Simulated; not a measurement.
**Two states of PdF$_{2}$**

```yaml
crystal:
  lattice:
    - [5.17468, 0.00000, 0.00000]
    - [0.00000, 5.17468, 0.00000]
    - [0.00000, 0.00000, 3.40159]
  atoms:
    - { symbol: Pd, position: [0.00000, 0.00000, 0.00000] }
    - { symbol: Pd, position: [0.50000, 0.50000, 0.50000] }
    - { symbol: F, position: [0.30400, 0.30400, 0.00000] }
    - { symbol: F, position: [0.69600, 0.69600, 0.00000] }
    - { symbol: F, position: [0.80400, 0.19600, 0.50000] }
    - { symbol: F, position: [0.19600, 0.80400, 0.50000] }
```

Single point with LDA, with U_eff = 2.03 eV on Pd d (all-electron-ortho-atomic projectors). Cutoff 420 eV, PAW datasets, 5×5×7 Γ-centred k mesh, fermi-dirac filling (width 0.1 eV).

State A: Pd1 down, Pd2 up (collinear spin). State B: Pd1 up, Pd2 up (collinear spin).

Compare the two self-consistent states.

State A is lower by 52.2 meV an atom at zero smearing; in free energy at this smearing B lies +49.9 meV an atom from A.

| state | free energy (meV/atom) | largest moment in a small sphere (μB) | net moment (μB/cell) | gap on mesh (eV) | pressure (GPa) | largest force (eV/Å) |
| --- | --- | --- | --- | --- | --- | --- |
| A | 0.0 | 1.26 | 0.00 | 0.95 | -12.1 | 0.08 |
| B | 49.9 | 1.37 | 3.91 | metal | -11.0 | 0.18 |

Origin: a known structure type with other elements, at an estimated volume, so it need not be a known compound. Caveats: atoms or cell far from equilibrium.

Run times: of two timed runs behind this (inputs of 6 atoms), the shorter took 32 s of wall time and the longer 72 s, on one thread (processor not recorded). The program was a development build.
